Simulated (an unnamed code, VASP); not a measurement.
# Si (amorphous Si) in two plane-wave programs, part 3 of 3

Aim: how closely do two programs agree when they are given the same cell, functional and k mesh? Of the first pair: The cell is taken from a series of runs on this material, whose earlier steps may have relaxed, scaled, displaced or heated it; both programs get it as it stands.

VASP 6.6.1 and the unnamed code.

So far. Step 6 (VASP: single point, PBEsol, start cell, pair 2): The run ends at a pressure of -1.09 GPa, with forces up to 0.75 eV/Å.

**9. VASP: single point, PBEsol, start cell, pair 3**

Level of this step: PBEsol; plane waves and PAW (Si) (VASP).

The same cell, functional, mesh and smearing now go to VASP, with its own data sets.

The input, INCAR:

```
SYSTEM = Si
PREC = Accurate
ENCUT = 400
EDIFF = 1E-06
NELM = 120
ISMEAR = -1
SIGMA = 0.05
LREAL = Auto
ALGO = Normal
GGA = PS
NBANDS = 272
LORBIT = 11
LWAVE = .FALSE.
LCHARG = .FALSE.
ISIF = 2
LASPH = .TRUE.
GGA_COMPAT = .FALSE.
NCORE = 2
```

The input, POSCAR:

```
Si
1.0
   12.7275000000      0.0000000000      0.0000000000
    0.0000000000     12.7275000000      0.0000000000
    0.0000000000      0.0000000000     12.7275000000
Si
99
Direct
    0.6542761736      0.3727597721      0.6222981732
    0.6894991161      0.1091023375      0.7422196032
[... 3 atom lines left out ...]
    0.0640109998      0.3193085838      0.7162836378
    0.5785268120      0.2389785897      0.1992535848
    0.0773364761      0.8773207621      0.1130701237
    0.0354665095      0.5703791004      0.0330308387
[... 2 atom lines left out ...]
    0.7998664310      0.3912630132      0.8655116873
[... 3 atom lines left out ...]
    0.7778275388      0.1766175604      0.4295894716
    0.2833392261      0.2032999411      0.8923276370
[... 1 atom line left out ...]
    0.8546690238      0.5497073267      0.0716637203
    0.6617638971      0.3236299352      0.4459006089
[... 5 atom lines left out ...]
    0.0669023767      0.0127912002      0.8009114123
    0.9630799450      0.4546297388      0.7946808093
    0.7142015321      0.4619603221      0.3335690434
[... 1 atom line left out ...]
    0.7665134551      0.3824317423      0.0502926733
    0.2592810843      0.0636810057      0.0381221764
[... 4 atom lines left out ...]
    0.9465409546      0.9974621882      0.0560911412
    0.0732272638      0.2022235317      0.4054527598
    0.0624238853      0.9432802986      0.2817206836
    0.1715262227      0.4687016303      0.2561461402
    0.9209192693      0.2778786093      0.4806678452
[... 5 atom lines left out ...]
    0.0312472992      0.2710037321      0.0046984875
    0.7635435082      0.2721979965      0.7293105480
[... 4 atom lines left out ...]
    0.5110823021      0.0904969554      0.7765625614
[... 1 atom line left out ...]
    0.4583696720      0.3654920448      0.9537222550
[... 1 atom line left out ...]
    0.0110469456      0.0583225300      0.6315615793
    0.9121587115      0.9480102141      0.8828128069
    0.8350500884      0.1454802593      0.2452170497
[... 1 atom line left out ...]
    0.5400982125      0.0953682970      0.0817521116
[... 1 atom line left out ...]
    0.0177725398      0.1188135926      0.2560597132
    0.4709330191      0.1783539580      0.9324612060
[... 1 atom line left out ...]
    0.2726222746      0.3812060499      0.9570379100
    0.7632370851      0.9848988411      0.1836181497
[... 3 atom lines left out ...]
    0.6887212728      0.0072912984      0.0140011786
[... 2 atom lines left out ...]
    0.1299312512      0.4162325673      0.0774621882
[... 1 atom line left out ...]
    0.6417285406      0.9075623650      0.3159300727
    0.9243684934      0.2208367708      0.6533176193
    0.6840699273      0.5317776468      0.8377686113
    0.8944725987      0.8669338048      0.2472362994
[... 2 atom lines left out ...]
    0.5801610686      0.3823688863      0.0853584757
[... 1 atom line left out ...]
    0.1050009821      0.1923001375      0.8482577097
[... 1 atom line left out ...]
    0.8089176979      0.7973914752      0.8328108427
[... 3 atom lines left out ...]
    0.7509880181      0.3096287566      0.2222510312
[... 6 atom lines left out ...]
    0.7992221567      0.0927676291      0.8925162051
    0.6431663720      0.8636417207      0.9062109605
[... 1 atom line left out ...]
    0.0891926930      0.1197171479      0.0872991554
```

The input, KPOINTS:

```
Automatic mesh
0
Gamma
1 1 1
0 0 0
```

Potentials, in the order of the species: Si (PBE family, release 64).

Run with:

```console
mpirun -np 8 vasp_gam
```

Numbers of over 12 decimals in the logs are rounded to 6 here.

The log of the run:

```text
[... set-up lines as in an earlier step ...]
 entering main loop
       N       E                     dE             d eps       ncg     rms          rms(c)
DAV:   1     0.163148257480E+04    0.16315E+04   -0.14597E+05   544   0.104E+03
DAV:   2    -0.340046465024E+03   -0.19715E+04   -0.18411E+04   680   0.192E+02
DAV:   3    -0.548196605185E+03   -0.20815E+03   -0.20197E+03   680   0.559E+01
DAV:   4    -0.554706890276E+03   -0.65103E+01   -0.64480E+01   672   0.119E+01
[...]
DAV:  18    -0.542986352080E+03   -0.15037E-05   -0.12083E-06   472   0.160E-03    0.175E-03
DAV:  19    -0.542986353101E+03   -0.10209E-05   -0.17080E-06   496   0.167E-03    0.765E-04
DAV:  20    -0.542986353192E+03   -0.91117E-07   -0.74750E-08   336   0.477E-04
   1 F= -.54298635E+03 E0= -.54290495E+03  d E =-.162803E+00
```

OUTCAR, selected parts (step 9):

```text
  FREE ENERGIE OF THE ION-ELECTRON SYSTEM (eV)
  ---------------------------------------------------
  free  energy   TOTEN  =      -542.9863531921 eV

  energy  without entropy=     -542.8235498787  energy(sigma->0) =     -542.90495154
```

The run ends at a pressure of -1.19 GPa, with forces up to 1.2 eV/Å.

**10. Comparison**

Forces on 9 of the 99 atoms, those with the largest forces and the largest differences (eV/Å; atoms numbered as in POSCAR):

```csv
atom,"unnamed code x, y, z","VASP x, y, z"
Si12,"-0.015, -0.202, 0.383","-0.011, -0.207, 0.385"
Si30,"0.055, 0.371, 0.136","0.059, 0.367, 0.132"
Si46,"-0.506, -0.090, -0.166","-0.520, -0.080, -0.165"
Si58,"-0.137, -0.098, 1.158","-0.137, -0.098, 1.155"
Si66,"0.181, 0.221, -0.266","0.177, 0.221, -0.270"
Si78,"-0.007, 0.052, -0.116","-0.002, 0.043, -0.129"
Si89,"0.245, -0.413, -0.731","0.250, -0.409, -0.727"
Si96,"0.066, 0.069, -0.052","0.071, 0.083, -0.052"
Si99,"-0.660, 0.255, -0.133","-0.654, 0.254, -0.134"
```

The forces differ by 4.0 meV/Å r.m.s., which is 3.0 % of the r.m.s. force of 0.131 eV/Å (both taken over all components).

**11. Summary of results**

| Item | Value |
| --- | --- |
| r.m.s. force difference (single point, PBEsol, pair 1) | 0.55 % of the r.m.s. force |
| r.m.s. force difference (single point, PBEsol, start cell, pair 2) | 3.9 meV/Å |
| r.m.s. force difference (single point, PBEsol, start cell, pair 3) | 4.0 meV/Å |

The r.m.s. force difference is 4.0 meV/Å (single point, PBEsol, start cell, pair 3), within the 12 meV/Å picked in this series as the mark of a large difference. 3 further pairs of this series are not shown here. Such differences can come from data sets, numerical settings and the points named under the comparisons, not from the functional's error against experiment.

[Lines on the potential files, build, host, timing and source positions are cut from VASP's logs without a mark.]

[Logs are printed without paths, hosts, clocks, repeated set-up lines and the standing remarks that a program may print on its own settings, such as how far it seeks lower states.]

[Hosts, paths, dates, database ids (printed as entryN), source tags and the programs' standing remarks are cut or masked in the printed files.]

[VASP runs that did not converge can be left out without a line of their own.]
